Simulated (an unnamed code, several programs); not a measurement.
K₂Te in the antifluorite structure, relaxed with PBE in the unnamed code (plane waves, PAW): it is cubic, Fm-3m (No. 225); conventional cell a = 8.230 Å, 46.45 Å³ an atom. Around Te lie 8 K at 3.56 Å; around K lie 4 Te at 3.56 Å. The cell was then scaled with its shape and fractional coordinates held. The values are computed, spin-unpolarised, and not measurements.

```csv
V (Å³/atom),E (meV/atom)
43.661,7.84
46.448,0.00
47.842,1.52
49.235,5.96
```

**Question.** Pass a cubic E = c₀ + c₁u + c₂u² + c₃u³, with u = V − 46.797 Å³, through these points.

**Answer.** c₀ = 0.08, c₁ = +0.523, c₂ = 0.854, c₃ = -0.0325 (meV and Å³).

**Question.** Where is the minimum, and what bulk modulus follows?

**Answer.** dE/du = 0 at u = -0.301, so V₀ = 46.50 Å³. B = V₀ d²E/dV² = 46.50 × (2c₂ + 6c₃u) = 46.50 × 1.767 = 82 meV/Å³, and 1 meV/Å³ is 0.16022 GPa: 13 GPa. A third-order Birch-Murnaghan fit to all five points gives 46.49 Å³ and 13 GPa.

**Question.** Predict the energy and the pressure at the withheld volume, 45.055 Å³.

**Answer.** With u = -1.742: E ≈ 1.93 meV and P = −dE/dV ≈ +0.44 GPa. The run gives 1.90 meV and, from its stress, +0.44 GPa.

Run times: 5 of the runs behind this (PBE single point; inputs of 3 atoms) needed 0.69 to 0.77 s of wall time each (median 0.7 s), on 2 threads of Arm Neoverse V2. Launch command: `dft run input.yaml --threads 2 --pin off --max-ram 2764MiB --backend cpu --events-out ev --progress --plain --runs-dir out`. The hosts were shared, and the unnamed code was a development build.
